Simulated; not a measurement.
Eigenvalues along a path: HgPd (Potarite)

```
CELL_PARAMETERS angstrom
3.07982 0.00000 0.00000
0.00000 3.07982 0.00000
0.00000 0.00000 3.79733
ATOMIC_POSITIONS crystal
Hg 0.00000 0.00000 0.00000
Pd 0.50000 0.50000 0.50000
```

The cell comes from a relaxation on PAW files under the same functional, begun from a database entry that needn't be the ground state.

Level of theory: DFT with PBE, non-relativistic, in the program; a Γ-centred 14×14×11 k mesh, Fermi–Dirac smearing of 0.05 eV, no spin polarisation. LAPW: all electrons, basis error target 0.5 meV/atom.

This run: no relativity.

Path points, in fractions of the reciprocal vectors: Γ (0.000, 0.000, 0.000), X (0.000, 0.500, 0.000), M (0.500, 0.500, 0.000), Z (0.000, 0.000, 0.500), R (0.000, 0.500, 0.500), A (0.500, 0.500, 0.500). Levels in eV from the Fermi level; bands 26 to 42, counted from the lowest band of the run. The gap is zero, the pressure 12.18 GPa.

```
# k(1/Å) point b26 b27 b28 b29 b30 b31 b32 b33 b34 b35 b36 b37 b38 b39 b40 b41 b42
0.000 Γ -10.04 -9.72 -8.69 -8.69 -8.38 -7.92 -3.51 -3.13 -1.90 -1.90 -1.65 2.67 8.12 8.12 9.06 14.18 14.74
0.255 - -9.93 -9.60 -8.78 -8.67 -8.46 -7.65 -3.44 -3.09 -2.25 -1.94 -1.80 3.40 6.52 8.68 9.07 14.40 14.76
0.510 - -9.77 -9.24 -8.98 -8.63 -8.60 -6.83 -3.42 -2.88 -2.85 -2.14 -2.04 3.74 5.13 9.14 10.19 13.94 14.26
0.765 - -9.64 -9.17 -8.87 -8.80 -8.53 -5.52 -3.48 -3.35 -2.59 -2.44 -2.13 1.24 7.39 9.49 12.07 12.37 12.42
1.020 X -9.59 -9.24 -8.86 -8.72 -8.50 -4.56 -3.52 -3.50 -2.70 -2.56 -2.17 0.11 9.82 9.98 10.23 10.70 14.20
1.275 - -9.40 -9.27 -9.07 -8.69 -8.67 -4.18 -3.31 -3.28 -3.28 -2.18 -1.84 0.14 9.92 10.16 10.26 10.61 11.73
1.530 - -9.50 -9.34 -9.07 -9.02 -8.51 -3.69 -3.25 -2.83 -2.70 -2.21 -1.01 0.20 8.76 9.01 10.14 10.34 10.61
1.785 - -9.85 -9.41 -9.33 -8.97 -8.05 -3.85 -2.45 -2.40 -2.22 -1.77 -0.23 0.23 6.39 6.91 10.36 10.39 10.50
2.040 M -9.98 -9.44 -9.44 -8.97 -7.83 -3.85 -2.23 -2.23 -2.21 -1.10 0.16 0.16 5.37 6.00 10.40 10.40 10.44
2.401 - -9.72 -9.34 -9.27 -8.99 -8.26 -4.00 -2.67 -2.53 -2.20 -1.91 -1.51 1.65 5.73 8.61 9.35 9.90 11.31
2.761 - -9.23 -9.11 -9.07 -9.06 -8.92 -5.69 -2.89 -2.87 -2.77 -2.40 -2.10 4.20 6.12 6.63 9.27 13.27 13.67
3.122 - -9.79 -9.53 -8.81 -8.72 -8.57 -7.36 -3.33 -3.07 -2.47 -1.97 -1.95 3.99 6.80 7.15 9.10 14.68 15.95
3.483 Γ -10.04 -9.72 -8.69 -8.69 -8.38 -7.92 -3.51 -3.13 -1.90 -1.90 -1.65 2.67 8.12 8.12 9.06 14.18 14.74
3.690 - -10.02 -9.67 -8.69 -8.69 -8.38 -7.72 -3.55 -3.17 -2.00 -2.00 -1.66 1.71 8.50 8.50 10.24 14.16 14.75
3.896 - -9.98 -9.55 -8.67 -8.67 -8.36 -7.11 -3.65 -3.35 -2.23 -2.23 -1.70 -0.06 9.55 9.55 12.50 14.13 14.76
4.103 - -9.94 -9.43 -8.66 -8.66 -8.35 -6.15 -3.86 -3.75 -2.43 -2.43 -1.74 -1.48 11.08 11.08 13.86 14.10 14.76
4.310 Z -9.93 -9.39 -8.65 -8.65 -8.34 -4.96 -4.91 -3.79 -2.52 -2.52 -1.96 -1.76 12.45 12.45 13.63 13.63 14.09
4.565 - -9.84 -9.26 -8.84 -8.66 -8.45 -4.99 -4.56 -3.62 -2.42 -2.36 -1.85 -1.81 9.91 10.96 12.73 13.92 13.96
4.820 - -9.71 -9.23 -8.87 -8.69 -8.69 -4.93 -3.78 -3.11 -2.19 -1.98 -1.92 -1.54 6.89 7.98 13.40 13.46 13.92
5.075 - -9.64 -9.56 -8.91 -8.72 -8.46 -4.61 -3.31 -2.15 -2.03 -1.99 -1.57 -1.06 4.45 5.45 12.81 13.36 14.29
5.330 R -9.68 -9.62 -9.00 -8.73 -8.30 -4.37 -3.18 -2.08 -1.91 -1.68 -1.34 -0.61 3.40 4.25 12.56 13.13 14.67
5.585 - -9.63 -9.40 -9.12 -8.83 -8.28 -4.32 -2.96 -2.75 -2.69 -1.68 -0.22 0.38 3.41 4.29 12.01 12.69 13.00
5.840 - -9.51 -9.39 -9.04 -8.84 -8.23 -4.20 -3.55 -3.40 -2.41 -1.62 1.48 2.13 3.51 4.47 10.01 10.38 11.17
6.095 - -9.64 -9.38 -9.25 -8.36 -8.04 -4.06 -4.06 -3.84 -1.99 -1.34 3.45 3.97 4.15 5.03 7.21 8.18 8.94
6.350 A -9.74 -9.33 -9.33 -8.28 -7.82 -4.23 -3.99 -3.99 -1.92 -1.09 5.11 5.16 5.16 5.78 5.78 6.37 7.28
6.711 - -9.54 -9.33 -9.25 -8.39 -8.27 -4.26 -3.92 -3.63 -2.03 -1.61 2.06 2.60 5.81 6.05 6.69 7.66 9.94
7.071 - -9.22 -9.09 -9.08 -9.04 -8.70 -4.77 -3.47 -3.03 -2.61 -2.32 -0.33 -0.18 7.58 7.62 8.79 8.79 14.51
7.432 - -9.71 -9.17 -8.90 -8.78 -8.55 -4.99 -4.26 -3.45 -2.64 -2.04 -1.89 -1.53 9.98 10.20 10.95 11.38 16.27
7.793 Z -9.93 -9.39 -8.65 -8.65 -8.34 -4.96 -4.91 -3.79 -2.52 -2.52 -1.96 -1.76 12.45 12.45 13.63 13.63 14.09
```

The run behind this (2 atoms in its input) needed 24 s of wall time on 2 threads of AMD EPYC 9R45 (Zen 5), with a peak memory of 1 GiB. Launch command: `dft run input.yaml --threads 2 --pin off --max-ram 5120MiB --backend cpu --events-out ev --progress --plain --runs-dir out`. The host was shared, and the program was a development build.
